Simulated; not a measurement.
Method: DFT PBE, scalar-relativistic, plane waves, PAW. Settings: cutoff 420 eV, Γ-centred meshes spaced at most about 0.3 Å⁻¹, and about 0.25 Å⁻¹ or finer for metals (2π included), Gaussian smearing. No spin polarisation in the final relaxations.

These are static total energies at zero pressure. All come from trial cells, and lower structures may exist.

Question: Order these relaxed structures of InGaN by energy, lowest first, with the energy over the lowest of them.
A.

```xyz
3
Lattice="2.9492 0.0000 0.0000 0.0000 2.9492 0.0000 0.0000 0.0000 5.8101" Properties=species:S:1:pos:R:3 pbc="T T T"
In    0.0000    0.0000    2.9051
Ga    1.4746    1.4746    0.0000
N     0.0000    0.0000    0.0000
```

B.

```xyz
3
Lattice="2.9027 0.0000 0.0000 0.0000 2.9027 0.0000 0.0000 0.0000 6.6001" Properties=species:S:1:pos:R:3 pbc="T T T"
In    1.4514    1.4514    3.3000
Ga    1.4514    1.4514    0.0000
N     0.0000    0.0000    0.0000
```

C.

```xyz
6
Lattice="3.1281 -2.9076 0.0000 3.1281 2.9076 0.0000 0.0000 0.0000 6.5089" Properties=species:S:1:pos:R:3 pbc="T T T"
In    3.1281   -2.6816    1.6272
In    3.1281    2.6816    4.8817
Ga    3.1281    0.0000    3.2545
Ga    3.1281    0.0000    0.0000
N     3.1281    0.8894    1.6272
N     3.1281   -0.8894    4.8817
```

D.

```xyz
6
Lattice="3.5879 0.0000 0.0000 -1.7940 3.1072 0.0000 0.0000 0.0000 11.5598" Properties=species:S:1:pos:R:3 pbc="T T T"
In    0.0000    2.0715    8.6699
In    1.7940    1.0357    2.8900
Ga    0.0000    0.0000    0.0000
Ga    0.0000    0.0000    5.7799
N     0.0000    2.0715    2.8900
N     1.7940    1.0357    8.6699
```

Answer: A (0 meV/atom), C (92 meV/atom), B (112 meV/atom), D (263 meV/atom). Forms: A P4/mmm; C Cmcm; B P4/mmm; D P6_3/mmc. Counting N atoms around Ga and In (those within 1.25 times the shortest such distance or 1.15 times the sum of covalent radii, 1.27 where that leaves under three; the shortest distance is added where it exceeds 1.18 times the sum of covalent radii): A has In 2 from 2.9 Å, Ga 4; C has In 1, Ga 2; B has In 8 from 3.9 Å, Ga 4; D has In 3, Ga 6 from 3.6 Å. Even the lowest lies +0.33 eV/atom against the elements.

Weakly bound directions are ill-defined at this level, which has no dispersion term (Cmcm, P6_3/mmc), and this can change margins and order among such cells. In P4/mmm at 16.8 Å³/atom, P4/mmm at 18.5 Å³/atom an odd number of electrons in the primitive cell allows no gap without spin; a larger cell or a magnetic state could open one. Cells relaxed within their symmetry can be saddle points. Some candidate types were left out of the draw beforehand, so a known form may be missing.

Run times: 4 of the runs behind this (PBE cell relaxation; inputs of 3 to 6 atoms) took 1.7 to 8.2 min of wall time each, on one thread of Intel Xeon at 2.5 GHz (Skylake/Cascade Lake). Launch command: `dft run input.yaml --threads 1 --pin off --max-ram 2560MiB --backend cpu --events-out ev --progress --plain --runs-dir out`. The hosts were shared with other jobs. The program was a development build.
